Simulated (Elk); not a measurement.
**Band table of a virtual crystal with nuclear charges 72.50, 6.50**

```
cell (Å)
  0.0000 2.1113 2.1113
  2.1113 0.0000 2.1113
  2.1113 2.1113 0.0000
atom  nuclear charge  fractional position
  1  72.50  0.0000 0.0000 0.0000
  2  6.50  0.5000 0.5000 0.5000
```

This is a prototype cell at a chosen volume, and whether it is the ground state is a separate question.

Computed with Elk 11.2.3 (with local patches); functional PBE, scalar-relativistic. Settings: a Γ-centred 12×12×12 k mesh, Fermi–Dirac smearing of 0.027 eV, R·Kmax = 7.5, lmax = 8, sphere radii Z=72.50 1.90, Z=6.50 1.90 bohr, no spin polarisation. Methods: all-electron APW+lo with Dirac cores.

This run: nuclear charges 72.5 and 6.5.

Fractional nuclear charges stand for the mean of neighbouring elements (virtual-crystal approximation).

Spin–orbit coupling is left out of the bands (the Dirac cores keep it), which matters for the heavy atoms. Elk's basis wasn't converged run by run.

Path points, in fractions of the reciprocal vectors: Γ (0.000, 0.000, 0.000), X (0.500, 0.000, 0.500), U (0.625, 0.250, 0.625), K (0.375, 0.375, 0.750), L (0.500, 0.500, 0.500), W (0.500, 0.250, 0.750). The distance column jumps between branches of the path. Levels in eV from the Fermi level; bands 5 to 20, counted from the lowest band of the run. The gap is zero.

```
# k(1/Å) point b5 b6 b7 b8 b9 b10 b11 b12 b13 b14 b15 b16 b17 b18 b19 b20
0.000 Γ -17.09 -15.75 -15.75 -15.75 -15.71 -15.60 -15.60 -15.60 -1.76 -1.76 -1.76 -1.03 -1.03 -1.03 1.84 1.84
0.213 - -16.85 -15.74 -15.74 -15.74 -15.69 -15.61 -15.60 -15.60 -3.21 -2.39 -2.39 -1.36 -0.05 -0.05 1.95 3.25
0.425 - -16.30 -15.72 -15.72 -15.67 -15.65 -15.61 -15.61 -15.60 -5.27 -2.95 -2.95 -2.14 1.48 1.48 2.27 4.83
0.638 - -15.96 -15.71 -15.71 -15.68 -15.63 -15.63 -15.62 -15.24 -6.74 -3.18 -3.18 -3.08 2.75 3.15 3.15 5.83
0.850 - -15.89 -15.69 -15.69 -15.66 -15.64 -15.64 -15.63 -14.87 -7.13 -3.93 -3.14 -3.14 3.34 4.69 4.69 6.80
1.063 - -15.85 -15.68 -15.68 -15.65 -15.64 -15.64 -15.64 -14.99 -6.41 -4.60 -2.92 -2.92 3.93 5.75 5.75 7.86
1.275 - -15.78 -15.68 -15.68 -15.65 -15.64 -15.64 -15.62 -15.34 -5.29 -5.02 -2.67 -2.67 4.38 6.17 6.17 8.91
1.488 X -15.69 -15.69 -15.66 -15.66 -15.63 -15.63 -15.60 -15.59 -5.16 -4.73 -2.56 -2.56 4.54 6.25 6.25 9.41
1.663 - -15.73 -15.68 -15.68 -15.66 -15.64 -15.63 -15.60 -15.37 -5.29 -4.80 -2.96 -2.45 5.15 6.09 6.09 9.47
1.839 - -15.80 -15.69 -15.67 -15.66 -15.65 -15.63 -15.61 -14.96 -5.80 -4.97 -3.83 -1.90 5.61 5.65 6.62 9.24
2.014 U -15.83 -15.70 -15.66 -15.66 -15.65 -15.64 -15.61 -14.41 -6.65 -5.19 -4.77 -0.78 4.88 5.05 8.48 8.66
2.925 K -15.83 -15.70 -15.66 -15.66 -15.65 -15.64 -15.61 -14.41 -6.65 -5.19 -4.77 -0.78 4.88 5.05 8.48 8.66
3.123 - -15.85 -15.68 -15.66 -15.66 -15.65 -15.63 -15.61 -13.76 -7.68 -5.63 -5.40 1.05 3.87 4.26 7.80 10.52
3.320 - -15.87 -15.68 -15.67 -15.65 -15.65 -15.62 -15.62 -13.36 -8.35 -6.14 -5.49 2.79 3.09 3.43 6.84 11.64
3.517 - -15.88 -15.68 -15.67 -15.66 -15.65 -15.64 -15.62 -13.59 -8.22 -6.23 -5.36 1.74 2.60 4.38 5.94 9.83
3.714 - -15.89 -15.70 -15.68 -15.66 -15.66 -15.64 -15.62 -14.36 -7.30 -5.89 -4.98 0.80 1.80 3.73 4.98 9.37
3.912 - -15.96 -15.71 -15.71 -15.67 -15.64 -15.62 -15.61 -15.24 -5.94 -5.12 -4.32 0.02 1.04 2.19 4.03 7.61
4.109 - -16.36 -15.73 -15.73 -15.70 -15.68 -15.62 -15.61 -15.61 -4.38 -3.97 -3.45 -0.56 0.32 0.75 3.16 5.18
4.306 - -16.88 -15.74 -15.74 -15.74 -15.70 -15.61 -15.60 -15.60 -2.81 -2.61 -2.47 -0.91 -0.43 -0.32 2.29 2.98
4.504 Γ -17.09 -15.75 -15.75 -15.75 -15.71 -15.60 -15.60 -15.60 -1.76 -1.76 -1.76 -1.03 -1.03 -1.03 1.84 1.84
4.718 - -16.85 -15.74 -15.74 -15.74 -15.71 -15.60 -15.60 -15.60 -2.93 -2.65 -2.65 -0.64 -0.64 -0.30 2.82 2.82
4.933 - -16.24 -15.71 -15.71 -15.69 -15.65 -15.62 -15.62 -15.59 -4.62 -3.98 -3.98 0.09 0.09 0.35 4.80 4.80
5.148 - -15.92 -15.70 -15.70 -15.67 -15.64 -15.64 -15.60 -14.98 -6.31 -5.16 -5.16 1.02 1.16 1.16 7.04 7.04
5.363 - -15.89 -15.68 -15.68 -15.65 -15.65 -15.65 -15.60 -13.86 -7.87 -6.04 -6.04 1.99 2.45 2.45 8.57 9.22
5.577 - -15.92 -15.67 -15.67 -15.64 -15.63 -15.63 -15.60 -12.72 -9.21 -6.59 -6.59 3.36 3.65 3.65 7.31 11.00
5.792 L -15.92 -15.68 -15.68 -15.64 -15.62 -15.62 -15.60 -12.06 -9.93 -6.78 -6.78 4.18 4.18 4.63 5.93 11.84
5.968 - -15.90 -15.67 -15.67 -15.63 -15.62 -15.62 -15.61 -12.26 -9.73 -6.67 -6.61 3.54 4.08 4.54 6.79 11.63
6.143 - -15.89 -15.67 -15.67 -15.63 -15.63 -15.62 -15.62 -12.75 -9.17 -6.37 -6.22 2.69 3.46 4.73 8.16 11.07
6.318 - -15.88 -15.68 -15.66 -15.64 -15.64 -15.63 -15.61 -13.31 -8.39 -5.93 -5.82 2.10 2.65 5.15 8.95 10.14
6.494 - -15.85 -15.68 -15.66 -15.66 -15.65 -15.64 -15.61 -13.81 -7.53 -5.56 -5.52 1.82 2.03 5.65 8.76 9.04
6.669 - -15.82 -15.68 -15.67 -15.66 -15.65 -15.64 -15.60 -14.14 -6.77 -5.44 -5.36 1.76 1.77 6.10 8.07 8.40
6.844 W -15.80 -15.68 -15.63 -15.63 -15.63 -15.63 -15.58 -14.26 -6.39 -5.40 -5.40 1.76 1.76 6.29 7.68 8.26
7.030 - -15.80 -15.69 -15.67 -15.65 -15.64 -15.63 -15.60 -14.47 -5.90 -5.49 -5.21 0.18 3.38 6.28 7.14 8.70
7.216 - -15.79 -15.69 -15.68 -15.66 -15.65 -15.63 -15.61 -14.93 -5.43 -4.99 -4.67 -1.18 4.84 6.24 6.26 9.23
7.402 - -15.74 -15.69 -15.67 -15.66 -15.65 -15.63 -15.60 -15.35 -5.27 -4.81 -3.27 -2.17 5.15 5.88 6.26 9.47
7.588 X -15.69 -15.69 -15.66 -15.66 -15.63 -15.63 -15.60 -15.59 -5.16 -4.73 -2.56 -2.56 4.54 6.25 6.25 9.41
```

Run time: the Elk run behind this (2 atoms in its input) took 31 s of wall time on one thread of Arm Neoverse V1. The command was `OMP_NUM_THREADS=1 elk`. The host was shared, so the time is rough.
